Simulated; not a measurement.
input.yaml

```yaml
crystal:
  lattice:
    - [0.0, 2.5895810399, 2.5895810399]
    - [2.5895810399, 0.0, 2.5895810399]
    - [2.5895810399, 2.5895810399, 0.0]
  atoms:
    - { symbol: Pb, position: [0.0, 0.0, 0.0] }
hamiltonian:
  xc: blyp
  pseudopotentials:
    kind: paw
    paw:
      Pb: "pseudopotentials/Pb.paw"
basis:
  ecutwfc: 420
  fft_grid_basis: typed
kpoints:
  mp_grid: { grid: [17, 17, 17], shift: [0, 0, 0] }
magnetization:
  spin_polarized: false
scf:
  occupations: { method: fermi_dirac, width: 0.1 }
```

and its output:

```
Engine: dft, x86_64-unknown-linux-gnu
Pseudopotentials: kind: paw
Pseudopotential: Pb, paw, valence charge 14, recommended cutoff 420 eV (normal) 
Functional definition: BLYP
  parameter beta = 0.0042
  parameter a = 0.04918
  parameter b = 0.132
  parameter c = 0.2533
  parameter d = 0.349
  exchange = b88_x(beta = beta)
  correlation = lyp_c(a = a, b = b, c = c, d = d)
Crystal: 1 atoms, lattice volume = 34.731 Å³
Basis set: ecut = 420 eV, 645 PW (Γ), exchange–correlation on 50×50×50 points (8 copies of the dense FFT grid, shifted against one another)
Bands: 11, of which v1, the nominal top of the filled ones, is band 7 counted from 1 (6 counted from 0)
Symmetry: 48 space group operations
Space group: Fm-3m (ITA 225), of the structure as read, at distance tolerance 3.3e-5 Å
k-points: 165 of 4913
Non-local potential: Pb, projectors of the file, l = 0: 2, l = 1: 2, l = 2: 2, l = 3: 2
PAW form: soft (Blöchl's): semilocal exchange-correlation on the pseudo side does not see the compensation charge
PAW frozen core: Pb, regenerated for the run's functional, and the local potential with it (the file was generated under x = pbe(κ = 0.804, μ = 0.2195149727645171), c = pbe(β = 0.06672455060314922))
PAW one-centre angular grid: Pb, 590 points (default); XC on 64 Gauss nodes
Initial density: superposition of atomic densities (neutral atoms: chi_scale 0, normalization atom), corrected by the library's trained network
Initial wavefunctions: pseudopotential atomic-orbital guess
Functional: x = b88, c = lyp
SCF iter   1: F=—  HF=-11934.658231 eV  |F-HF|=—  |Δ(HF+E_count)|=         —  Δρ=5.48e-3  dr2=7.15e-3  ethr=1.77e-3  ⟨swp⟩=5.5  Hψ=11830  notcnv=0
SCF iter   2: F=—  HF=-11934.657364 eV  |F-HF|=—  |Δ(HF+E_count)|=   8.66e-4  Δρ=3.33e-3  dr2=2.96e-3  ethr=5.11e-5  ⟨swp⟩=1.0  Hψ=3136  notcnv=0
SCF iter   3: F=—  HF=-11934.657389 eV  |F-HF|=—  |Δ(HF+E_count)|=   2.49e-5  Δρ=4.16e-4  dr2=6.37e-5  ethr=2.12e-5  ⟨swp⟩=2.0  Hψ=2950  notcnv=0
SCF iter   4: F=—  HF=-11934.657453 eV  |F-HF|=—  |Δ(HF+E_count)|=   6.35e-5  Δρ=4.83e-4  dr2=8.18e-5  ethr=4.55e-7  ⟨swp⟩=2.0  Hψ=2957  notcnv=0
SCF iter   5: F=—  HF=-11934.657412 eV  |F-HF|=—  |Δ(HF+E_count)|=   4.06e-5  Δρ=8.38e-5  dr2=2.83e-6  ethr=4.55e-7  ⟨swp⟩=2.0  Hψ=2801  notcnv=0
SCF iter   6: F=-11934.657411 eV  HF=-11934.657411 eV  |F-HF|=1.92e-8  |Δ(HF+E_count)|=   1.45e-6  Δρ=8.82e-6  dr2=1.90e-8  ethr=7.14e-10  ⟨swp⟩=1.0  Hψ=5426  notcnv=0
SCF 1 converged in 6 iterations: F = -11934.657411 eV  dr2 = 1.90e-8
SCF converged after 6 iterations
Free energy (F): -11934.657411 eV
Harris-Foulkes:  -11934.657411 eV  (|F-HF|=1.92e-8)
Internal energy: -11934.638346 eV  (E = F + TS)
E sigma→0 (E₀):  -11934.647878 eV
Entropy (-TS):   -0.019065 eV (-19.065 meV/atom)
Fermi energy:    9.537201 eV
--- Per-component energies (eV) ---
  E_band       = -56.200116
  E_kinetic    = 288.350082
  E_local      = -1103.181544  (includes V_loc(G=0)·N_el)
  E_nonlocal   = 346.826985
  E_hartree    = 435.792042
  E_xc         = -217.953710
  E_vxc        = -129.026193  (∫ρ·V_xc dr)
  E_paw        = -10435.121416  (= ΣΔE_a)
  E_vpaw       = -330.758799  (= ΣTr[D̂ρ^β])
  E_aug_tail   = 0.000044  (compensation charges beyond the density's cutoff)
  E_ewald      = -1249.236453
  E_core_change = -0.114376  (= ΣΔE_core)
  E_smearing   = -0.019065  (= −TS)
  E_closure    = 0.000000  (closes the sum)
  Σ components = -11934.657411   (vs F -11934.657411, Δ=0.00e0)
```

Timing: the run behind this took 3.4 s (wall time) on one thread (processor not recorded). The program was a development build.
